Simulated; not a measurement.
# SnGe: the cell at several levels of theory

An exercise on one series of results from a longer session: the logs are not shown, and one member is left open.

Code: an electronic-structure code. PAW datasets, plane waves, zero pressure. The calculation is spin-unpolarised, and the structure need not be a phase that has been made.

### The cell

Space group F-43m (No. 216), cubic; a = 5.971 Å in the conventional setting, 26.61 Å³ an atom. Around Sn lie 4 Ge at 2.59 Å; around Ge lie 4 Sn at 2.59 Å.

Structure file:

```cif
data_structure
_symmetry_space_group_name_H-M 'F-43m'
_symmetry_Int_Tables_number 216
_cell_length_a 5.9710
_cell_length_b 5.9710
_cell_length_c 5.9710
_cell_angle_alpha 90.000
_cell_angle_beta 90.000
_cell_angle_gamma 90.000
_cell_volume 212.88
loop_
_atom_site_label
_atom_site_type_symbol
_atom_site_symmetry_multiplicity
_atom_site_Wyckoff_symbol
_atom_site_fract_x
_atom_site_fract_y
_atom_site_fract_z
_atom_site_occupancy
Sn1 Sn 4 a 0.00000 0.00000 0.00000 1
Ge1 Ge 4 d 0.25000 0.25000 0.75000 1
```

Set-up of the first run:

Contents of input.yaml:

```yaml
crystal:
  lattice:
    - [0.0, 2.985478242, 2.985478242]
    - [2.985478242, 0.0, 2.985478242]
    - [2.985478242, 2.985478242, 0.0]
  atoms:
    - { symbol: Sn, position: [0.0, 0.0, 0.0] }
    - { symbol: Ge, position: [0.25, 0.25, 0.25] }
kpoints:
  mp_grid: { grid: [6, 6, 6] }
hamiltonian:
  xc: pbe
scf:
  occupations: { method: fermi_dirac, width: 0.02 }
relax:
  f_tol: 0.005
  cell: {}
```

On the command line:

```
dft run input.yaml --threads 2 --pin off --max-ram 2211MiB --backend cpu --events-out ev --progress --plain --runs-dir out
```

Among the steps run: Relaxation with PBE; Relaxation with r2SCAN; PBEsol: cell and atoms; Relaxation with LDA; HSE06: cell and atoms.

One table of the session follows, with a row left open; its other results are not shown here.

```
 level  a (Å)  volume (Å³/atom)
   PBE  6.218            30.055
r2SCAN      ?                 ?
PBEsol  6.120            28.657
   LDA  6.062            27.841
 HSE06  6.153            29.113
```

Q: Estimate the row for r2SCAN from the others.

**Answer.** a (Å): 6.131; volume (Å³/atom): 28.810. In the column «a (Å)» it lies between PBEsol (6.120) and HSE06 (6.153).

The volume runs from LDA (least) to PBE (most), a spread of 8.0 %, or 2.6 % in length if all axes shared it alike. The meshes differ: PBE 6×6×6, r2SCAN 6×6×6, PBEsol 6×6×6, LDA 6×6×6, HSE06 4×4×4.

To keep in mind: Warnings in the runs' records: filled band counts differ across k points.

Wall times with 2 atoms in the input: PBEsol relaxation, 7 s; PBE relaxation, 7.2 s; LDA relaxation, 7.5 s; r2SCAN relaxation, 20 s; HSE06 relaxation, 78 s. They ran on 2 threads (processor not recorded). Each time covers all that its run computed. The program was a development build.
